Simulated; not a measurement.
This run works on a generated trial structure, not on a known crystal.

Input and command of a plane-wave DFT calculation:

```yaml
crystal:
  lattice:
    - [3.9387930941, 0.0, 0.0]
    - [0.0, 3.9387930941, 0.0]
    - [0.0, 0.0, 3.9387930941]
  atoms:
    - { symbol: Zr, position: [0.0, 0.0, 0.0], spin: 0.92 }
    - { symbol: F, position: [0.0, 0.5, 0.5] }
    - { symbol: F, position: [0.5, 0.0, 0.5] }
    - { symbol: F, position: [0.5, 0.5, 0.0] }
    - { symbol: F, position: [0.5, 0.5, 0.5] }
basis:
  ecutwfc: 420
kpoints:
  mp_grid: { grid: [10, 10, 10] }
hamiltonian:
  xc: pbe
scf:
  occupations: { method: gaussian, width: 0.1 }
output:
  forces: true
  stress: true
  eigenvalues: true
  populations: true
  write_density: true
  write_potential: true
  elf: true
  volumetric_format: npy
magnetization:
  spin_polarized: true
relax:
  adjacent_minimum: "off"
  f_tol: 0.01
  max_steps: 80
  cell: { stress_tol: 0.05 }
```

```bash
dft run input.yaml --threads 1 --pin off --max-ram 2560MiB --backend cpu --events-out ev --progress --plain --runs-dir out
```

Processor: Arm Neoverse V2, 1 thread, on a host shared with other jobs.

Task: Estimate time, memory and problem size.

Result: About 94 s, peak memory 0.43 GiB. It solves 26 bands at 56 k points (after reduction by symmetry) with about 1237 plane waves (on the last cell), in 59 SCF iterations over 6 ionic steps.
